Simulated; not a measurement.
# Calculated coordination and 179Hf quadrupole coupling for Hf₃N₄ under strain

Cell: a COD entry, relaxed with PBE at fixed cell and then changed (z stretched by 3 %, ions relaxed).

```
CELL_PARAMETERS angstrom
-3.35050 3.35050 3.45101
3.35050 -3.35050 3.45101
3.35050 3.35050 -3.45101
ATOMIC_POSITIONS crystal
Hf 0.25000 0.63055 0.38055
Hf 0.36945 0.25000 0.61945
Hf 0.75000 0.86945 0.11945
Hf 0.13055 0.75000 0.88055
Hf 0.62500 0.37500 0.25000
Hf 0.87500 0.12500 0.75000
N 0.12821 0.12941 0.12998
N 0.87059 0.50057 0.99880
N 0.49943 0.99823 0.37002
N 0.00177 0.87179 0.50120
N 0.37179 0.50177 0.00120
N 0.62941 0.62821 0.62998
N 0.00057 0.37059 0.49880
N 0.49823 0.99943 0.87002
```

Sites (sets of like atoms) are named by element and the number of their first atom in this list.

All values are calculated (DFT, PBE, plane waves and PAW, scalar-relativistic, 420 eV cutoff, Γ-centred 6×6×6 k-points, Fermi–Dirac smearing 0.02 eV), not measured.

Q(179Hf) = 3793 mb.

(1) Order the Hf environments from the weakest to the strongest quadrupole coupling.
A. Hf5: 8 N at 2.19–2.52 Å
B. Hf1: 8 N at 2.21–2.51 Å

Results:

(1) B (2518 MHz, η = 0.41), A (3372 MHz, η = 0.00).

An axis of threefold or higher order runs through Hf5, so V_zz lies along it and η is zero. Like point charges on the first shell alone (each adding as 1/d³) would give the same order.

Without spin–orbit coupling the gradients at and beside Hf can be off by some per cent, at some sites by more.

The run behind this (14 atoms in its input) took 99 s (wall time) on 4 threads of Arm Neoverse V1, with a peak memory of 1.1 GiB. Command: `dft run input.yaml --threads 4 --pin off --max-ram 8192MiB --backend cpu --events-out ev --progress --plain --runs-dir out`. The host was shared, and the program was a development build.
